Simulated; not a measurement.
Method: DFT PBE, scalar-relativistic, plane waves, PAW. Several structures of ZrIn2S2 were relaxed, and the powder pattern of one of them was computed from 10° to 70° in 2θ (λ = 1.5406 Å; lines under 1 % are left out).

Cu Kα1 powder pattern (kinematic, no thermal factors).
```json
{"2θ (°)": "19.55", "relative intensity": "2"}
{"2θ (°)": "22.30", "relative intensity": "100"}
{"2θ (°)": "24.38", "relative intensity": "8"}
{"2θ (°)": "29.50", "relative intensity": "30"}
{"2θ (°)": "29.82", "relative intensity": "2"}
{"2θ (°)": "37.30", "relative intensity": "53"}
{"2θ (°)": "39.14", "relative intensity": "42"}
{"2θ (°)": "44.11", "relative intensity": "1"}
{"2θ (°)": "45.51", "relative intensity": "15"}
{"2θ (°)": "46.00", "relative intensity": "2"}
{"2θ (°)": "46.65", "relative intensity": "1"}
{"2θ (°)": "49.76", "relative intensity": "40"}
{"2θ (°)": "55.17", "relative intensity": "17"}
{"2θ (°)": "61.23", "relative intensity": "3"}
{"2θ (°)": "61.55", "relative intensity": "12"}
{"2θ (°)": "62.48", "relative intensity": "1"}
{"2θ (°)": "66.02", "relative intensity": "9"}
{"2θ (°)": "69.71", "relative intensity": "16"}
```

Task: Which structure gives it?
A.

```
Zr In S
1.0
     4.59942    0.00000    0.00000
    -2.29971    3.98322    0.00000
     0.00000    0.00000    9.07535
Zr In S
1 2 2
Direct
  0.00000 0.00000 0.50000
  0.00000 0.00000 0.83910
  0.00000 0.00000 0.16090
  0.33333 0.66667 0.50000
  0.66667 0.33333 0.50000
```

B.

```
Zr In S
1.0
     4.94192    0.00000    0.00000
     0.00000    4.94192    0.00000
     0.00000    0.00000    9.02193
Zr In S
1 2 2
Direct
  0.50000 0.50000 0.00000
  0.50000 0.50000 0.33139
  0.50000 0.50000 0.66861
  0.50000 0.00000 0.00000
  0.00000 0.50000 0.00000
```

C.

```
Zr In S
1.0
     1.64354  -10.31044    0.00000
     1.64354   10.31044    0.00000
     0.00000    0.00000    3.28565
Zr In S
1 2 2
Direct
  0.00000 0.00000 0.00000
  0.17522 0.82478 0.00000
  0.82478 0.17522 0.00000
  0.42980 0.57020 0.50000
  0.57020 0.42980 0.50000
```

D.

```
Zr In S
1.0
     3.63121    0.00000    0.00000
    -1.81560    3.14472    0.00000
     0.00000    0.00000   24.10793
Zr In S
2 4 4
Direct
  0.00000 0.00000 0.50000
  0.00000 0.00000 0.00000
  0.33333 0.66667 0.39770
  0.66667 0.33333 0.89770
  0.33333 0.66667 0.10230
  0.66667 0.33333 0.60230
  0.66667 0.33333 0.33988
  0.33333 0.66667 0.83988
  0.66667 0.33333 0.16012
  0.33333 0.66667 0.66012
```

Result: A. Its strongest line, at 2θ = 22.30°, has d = λ/(2 sin θ) = 3.983 Å and is the (1 0 0) reflection of the conventional P6/mmm cell with a = 4.599 Å, c = 9.075 Å. The others have their strongest lines at 17.9° (B); 37.9° (C); 32.1° (D).

The cells needn't be stable.
